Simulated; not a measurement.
## Structure search for Ir₂Ru

The calculation used DFT PBE, scalar-relativistic, plane waves, PAW. All cells share a 420 eV cutoff and Γ-centred k meshes spaced at most about 0.3 Å⁻¹ (about 0.25 or finer for metals, 2π included). No spin polarisation.

Formation energies are uncorrected and refer to the elements' standard structures at the same level.

All energies are static (0 K, no zero-point motion). Only the structures computed here compete, so a lower one can exist. The k mesh leaves some 4 meV/atom of noise in the energy of each metallic cell. These runs have no spin–orbit coupling, which can matter for Ir.

Invented guesses were relaxed alike, and ends that match in structure were merged. ΔE counts from the first row. Coordination counts all near atoms (those within 1.25 times the shortest distance at each site). The ends were matched against large subsets of the Crystallography Open Database and the Materials Project, so a missing match doesn't prove that a structure is unreported.

```
#                    reached from                type and space group  atoms  Å³/atom  coordination  ΔE (meV/atom)  gap on mesh (eV)  in databases                                                checks
1  Ru and Ir ordered on fcc sites                     P-3m1 (No. 164)      3     14.3  Ru 12, Ir 12              0              0.00      no match  no imaginary mode at Γ (other wave vectors untested)
2  Ru and Ir ordered on hcp sites  2H molybdenite, P6_3/mmc (No. 194)      6     14.3  Ru 12, Ir 12             11              0.00      no match  no imaginary mode at Γ (other wave vectors untested)
3  Ru and Ir ordered on hcp sites                     P-6m2 (No. 187)      6     14.3  Ru 12, Ir 12             17              0.00      no match                                                     -
4  Ru and Ir ordered on hcp sites                     P-3m1 (No. 164)      6     14.3  Ru 12, Ir 12             31              0.00      no match                                                     -
```

The lowest: Space group P-3m1 (No. 164), trigonal, a = 2.721 Å, c = 6.674 Å. Around Ru lie 6 Ir at 2.69 Å and 6 Ru at 2.72 Å; Ir is surrounded by 3 Ru at 2.69 Å and 9 Ir at 2.72–2.78 Å. Its energy over the elements is −0.02 eV/atom. The formation energy is too near zero to say whether this cell lies below the elements. An observed structure of this formula, if there is one, may be missing.

```cif
data_structure
_symmetry_space_group_name_H-M 'P-3m1'
_symmetry_Int_Tables_number 164
_cell_length_a 2.7205
_cell_length_b 2.7205
_cell_length_c 6.6744
_cell_angle_alpha 90.000
_cell_angle_beta 90.000
_cell_angle_gamma 120.000
_cell_volume 42.78
loop_
_atom_site_label
_atom_site_type_symbol
_atom_site_symmetry_multiplicity
_atom_site_Wyckoff_symbol
_atom_site_fract_x
_atom_site_fract_y
_atom_site_fract_z
_atom_site_occupancy
Ru1 Ru 1 a 0.00000 0.00000 0.00000 1
Ir1 Ir 2 d 0.33333 0.66667 0.67198 1
```

The second: Space group P6_3/mmc (No. 194), hexagonal, a = 2.742 Å, c = 13.158 Å. Ru is surrounded by 6 Ir at 2.68 Å and 6 Ru at 2.74 Å; Ir has 3 Ru at 2.68 Å and 9 Ir at 2.74–2.76 Å. Counting all near atoms, the first and the second both have Ru 12, Ir 12. Shaken at random and relaxed again, row 1 came back. Shaken at random and relaxed again, row 2 came back. Cells without such a test can be saddle points.

```xyz
6
Lattice="2.7418 0.0000 0.0000 -1.3709 2.3744 0.0000 0.0000 0.0000 13.1583" Properties=species:S:1:pos:R:3 pbc="T T T"
Ru    0.0000    1.5830    3.2896
Ru    1.3709    0.7915    9.8687
Ir    0.0000    1.5830   12.0281
Ir    0.0000    1.5830    7.7094
Ir    1.3709    0.7915    1.1302
Ir    1.3709    0.7915    5.4489
```

Some types were kept out of the candidates beforehand, so the set may lack a known form.
